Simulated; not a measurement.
The elements of this relaxed trial crystal are hidden behind letters.

```
lattice vectors (Å)
   1.6395    0.9466   13.1330
  -1.6395    0.9466   13.1330
   0.0000   -1.8931   13.1330
fractional positions
X 0.0000 0.0000 0.0000
X 0.2037 0.2037 0.2037
X 0.7963 0.7963 0.7963
Z 0.3983 0.3983 0.3983
Z 0.6017 0.6017 0.6017
Q 0.7031 0.7031 0.7031
Q 0.2969 0.2969 0.2969
Q 0.9067 0.9067 0.9067
Q 0.5000 0.5000 0.5000
Q 0.0933 0.0933 0.0933
```

These are results of DFT PBE, scalar-relativistic, plane waves, PAW, not measurements. Plane waves to 420 eV, a 12×12×12 mesh through Γ for the 10-atom cell and 0.02 eV Gaussian smearing; no spin polarisation.

```
Space group                                  : R-3m (No. 166)
Conventional cell                            : a = 3.279 Å, c = 39.399 Å
Volume per atom                              : 12.23 Å³
Density                                      : 5.31 g/cm³
Energy over the elements                     : −1.276 eV/atom
Gap on the 12×12×12 mesh of the 10-atom cell : 0.55 eV
```

Energies are uncorrected and count from the elements' standard states at the same level.

Question: X is a d-block element of period 5, Z is a p-block element of period 3 and Q is a p-block element of period 2. Which elements are they?

Answer: X = Y, Z = Al, Q = N, so the formula is Y3Al2N5. Density times volume gives a mean mass of 5.31 × 12.23/1.6605 = 39.1 u per atom, and this set has 39.1 u. Y on a site of symmetry -3m is surrounded by 6 N at 2.38 Å and 6 Al at 3.18 Å; Al has 6 N at 2.20 Å and 6 Y at 3.18 Å; N on a site of symmetry 3m has 3 Al at 2.20 Å and 3 Y at 2.38 Å; 3 more sites not described. Other sets within the hints have nearly the same mass, so mass alone doesn't settle it; this one was computed.

Kohn–Sham gaps at this level usually fall short of measured ones. A structure relaxed within its symmetry needn't be a true minimum.

Wall-clock times with 10 atoms in the input, where recorded: PBE single point, 7.4 s; PBE cell relaxation (2 runs), 56 s to 2.5 min each. They ran on 4 threads of Intel Xeon at 2.5 GHz (Skylake/Cascade Lake). Launch command: `dft run input.yaml --threads 4 --pin off --max-ram 8192MiB --backend cpu --events-out ev --progress --plain --runs-dir out`. The times give a sense of scale, and aren't a controlled comparison. The hosts were shared with other jobs. The program was a development build.
